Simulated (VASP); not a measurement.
# Settings for SnSe₂: charged layer

SnSe₂, sheet, 3 atoms in the cell. RPBE; PAW potentials Sn_d, Se (PBE set). VASP 6.6.1.

Wanted: energies over the neutral cell within 0.003 eV.

Crystal: single layer, 1T (octahedral); Starting cell: layer relaxed first with the same functional; Charge step (e per cell): 0.02.

POSCAR of the starting run:
```
SnSe2
1.0
    3.9118425605      0.0000000000      0.0000000000
    5.8677638408      3.3877550330      0.0000000000
    0.0000000000      0.0000000000     17.1972597287
Sn Se
1 2
Direct
    0.0000000000      0.0000000000      0.5000000000
    0.0000000000      0.3333333333      0.5929584067
    0.0000000000      0.6666666667      0.4070415933
```

The series start from vacuum (Å): 14; truncation: LCOARSEN F, default padding; k spacing (1/Å): 0.2; Smearing SIGMA (eV): 0.05; Cutoff ENCUT (eV): 310; PREC: Accurate; ALGO: Normal. Each series keeps the choices made before it, and each single choice may use up half of a tolerance. Times cover all steps of a run.

## Vacuum (Å)

| Vacuum (Å) | Energies over the neutral cell, largest deviation (eV) | Time (s) |
|---|---|---|
| 8 | 0.0001 | 89 |
| 11 | 0.0000 | 142 |
| 14 | 0.0000 | 138 |
| 18 (reference) | 0.0000 | 247 |

Chosen: 8, the loosest value from which every tighter one stays within half of the tolerance.

## Truncation

| Truncation | Energies over the neutral cell, largest deviation (eV) |
|---|---|
| LCOARSEN F, default padding | 0.0000 |
| LCOARSEN T | 0.0000 |
| IPAD 1, FACTOR 0.5 | 0.0244 |

Chosen: LCOARSEN F, default padding.

## k spacing (1/Å)

| k spacing (1/Å) | Energies over the neutral cell, largest deviation (eV) | Time (s) |
|---|---|---|
| 0.5 | 0.0005 | 43 |
| 0.3 | 0.0003 | 55 |
| 0.2 | 0.0000 | 89 |
| 0.1 (reference) | 0.0000 | 215 |

Chosen: 0.5.

## Smearing SIGMA (eV)

| Smearing SIGMA (eV) | Energies over the neutral cell, largest deviation (eV) | Time (s) |
|---|---|---|
| 0.2 | 0.0024 | 35 |
| 0.1 | 0.0009 | 38 |
| 0.05 | 0.0003 | 43 |
| 0.02 (reference) | 0.0000 | 36 |

Chosen: 0.1.

These runs use the 7 × 4 × 1 mesh, and narrower widths need denser meshes.

## Cutoff ENCUT (eV)

| Cutoff ENCUT (eV) | Energies over the neutral cell, largest deviation (eV) | Time (s) |
|---|---|---|
| 240 | 0.0000 | 32 |
| 280 | 0.0000 | 38 |
| 310 | 0.0000 | 38 |
| 430 (reference) | 0.0000 | 69 |

Chosen: 240.

## PREC

| PREC | Energies over the neutral cell, largest deviation (eV) | Time (s) |
|---|---|---|
| Accurate | 0.0000 | 32 |
| Normal | 0.0000 | 18 |

Chosen: Normal, the fastest of those that stay within half of the tolerance.

## ALGO

| ALGO | Energies over the neutral cell, largest deviation (eV) | Time (s) |
|---|---|---|
| Normal | 0.0000 | 18 |
| Fast | 0.0000 | 17 |

Chosen: Normal.

## All choices together

| Input | Energies over the neutral cell, largest deviation (eV) | Time (s) |
|---|---|---|
| uniform background, no truncation (naive) | 0.0639 | 122 |
| chosen settings | 0.0004 | 18 |
| reference settings throughout | 0.0000 | 1085 |

The tolerance is met.

Values of the reference run: Energies over the neutral cell: 0.1172, 0.05948, 0 eV over the neutral cell.

## The input

INCAR.step1:
```
ALGO = Normal
EDIFF = 1E-6
ENCUT = 240
GGA = RP
ISMEAR = 0
KERNEL_TRUNCATION/IDIMENSIONALITY = 2
KERNEL_TRUNCATION/ISURFACE = 3
KERNEL_TRUNCATION/LCOARSEN = F
KERNEL_TRUNCATION/LTRUNCATE = T
KPAR = 4
LASPH = T
LCHARG = F
LREAL = F
LWAVE = F
NELM = 150
PREC = Normal
SIGMA = 0.1
```

INCAR.step2, as INCAR.step1 but for:
```
+ NELECT = 25.98
```

INCAR.step3 changes the same tag again: NELECT = 25.99.

KPOINTS:
```
Automatic mesh
0
Gamma
  7 4 1
  0 0 0
```

POSCAR:
```
SnSe2
1.0
    3.9118425605      0.0000000000      0.0000000000
    5.8677638408      3.3877550330      0.0000000000
    0.0000000000      0.0000000000     11.1972597287
Sn Se
1 2
Direct
    0.0000000000      0.0000000000      0.5000000000
    0.0000000000      0.3333333333      0.6427697404
    0.0000000000      0.6666666667      0.3572302596
```

Commands (each step's output is kept before the next begins):
```
cat potpaw_PBE.64/Sn_d/POTCAR potpaw_PBE.64/Se/POTCAR > POTCAR
cp INCAR.step1 INCAR
mpirun -np 4 vasp_std > vasp.out
rm WAVECAR CHG
cp INCAR.step2 INCAR
mpirun -np 4 vasp_std > vasp.out
rm WAVECAR CHG
cp INCAR.step3 INCAR
mpirun -np 4 vasp_std > vasp.out
```

Limits: An infinite charged layer has no vacuum level far away: the truncated interaction sets the zero in the layer itself, so the energy per hole falls with the charge and equals the ionisation potential only at small charge.

The chosen input took VASP 6.6.1 18 s on 4 cores (Intel Xeon 6975P-C (Granite Rapids)), a shared host.

## An input that fails: LDIPOL on a charged cell that isn't cubic

VASP's message: LDIPOL = .TRUE. must be selected only for cubic supercells, since the quadrupole corrections are currently only implemented for this specific geometry. Please change your box, or set ….

Changes against the starting input:
```
(all steps)
- KERNEL_TRUNCATION/LTRUNCATE = True
- KERNEL_TRUNCATION/IDIMENSIONALITY = 2
- KERNEL_TRUNCATION/ISURFACE = 3
- KERNEL_TRUNCATION/LCOARSEN = False
+ LDIPOL = True
+ IDIPOL = 3
+ DIPOL = 0.5 0.5 0.5
+ AMIN = 0.01
```
